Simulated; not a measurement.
Theory: DFT PBE, scalar-relativistic, plane waves, PAW. Settings: cutoff 420 eV, Γ-centred meshes spaced at most about 0.3 Å⁻¹, and about 0.25 Å⁻¹ or finer for metals (2π included), Gaussian smearing. No spin polarisation.

These are static total energies at zero pressure.

Compare these two cells of Ta2Ru3, each relaxed at this level.

A.

```yaml
crystal:
  lattice:
    - [2.84473, 0.00000, 0.00000]
    - [-1.42236, 2.46361, 0.00000]
    - [0.00000, 0.00000, 22.22082]
  atoms:
    - { symbol: Ta, position: [0.66667, 0.33333, 0.10037] }
    - { symbol: Ta, position: [0.66667, 0.33333, 0.30119] }
    - { symbol: Ta, position: [0.66667, 0.33333, 0.69881] }
    - { symbol: Ta, position: [0.66667, 0.33333, 0.89963] }
    - { symbol: Ru, position: [0.33333, 0.66667, 0.00000] }
    - { symbol: Ru, position: [0.33333, 0.66667, 0.20113] }
    - { symbol: Ru, position: [0.33333, 0.66667, 0.40696] }
    - { symbol: Ru, position: [0.33333, 0.66667, 0.59304] }
    - { symbol: Ru, position: [0.33333, 0.66667, 0.79887] }
    - { symbol: Ru, position: [0.66667, 0.33333, 0.50000] }
```

B.

```yaml
crystal:
  lattice:
    - [1.40149, 0.80915, 11.54065]
    - [-1.40149, 0.80915, 11.54065]
    - [0.00000, -1.61830, 11.54065]
  atoms:
    - { symbol: Ta, position: [0.20438, 0.20438, 0.20438] }
    - { symbol: Ta, position: [0.79562, 0.79562, 0.79562] }
    - { symbol: Ru, position: [0.39530, 0.39530, 0.39530] }
    - { symbol: Ru, position: [0.00000, 0.00000, 0.00000] }
    - { symbol: Ru, position: [0.60470, 0.60470, 0.60470] }
```

Task: Which form is favoured at zero pressure, and by what margin per atom?

Result: A is lower, by 121 meV/atom. A has Ta and Ru ordered on hcp sites, space group P-6m2 (No. 187), 15.6 Å³/atom and no gap on its mesh; B has Ta and Ru ordered on fcc sites, space group R-3m (No. 166), 15.7 Å³/atom and no gap. Even the lower one lies +0.04 eV/atom against the reference forms of the elements (uncorrected), so neither is stable at this level. In A, Ta on its first site is surrounded by 6 Ru at 2.77–2.78 Å and 6 Ta at 2.84 Å; Ta on its second site has 6 Ru at 2.76–2.87 Å and 6 Ta at 2.84 Å; around Ru on a site of symmetry -6m2 lie 6 Ta at 2.77 Å and 6 Ru at 2.84 Å; 3 more sites not described. In B, Ta is surrounded by 6 Ta at 2.80 Å, 3 Ru at 2.83 Å and 3 Ta at 3.07 Å; around Ru on a site of symmetry 3m lie 9 Ru at 2.69–2.80 Å and 3 Ta at 2.83 Å; around Ru on a site of symmetry -3m lie 12 Ru at 2.69–2.80 Å. Both come from invented guesses.

These runs have no spin–orbit coupling, which can matter for Ta. Cells relaxed within their symmetry can be saddle points.
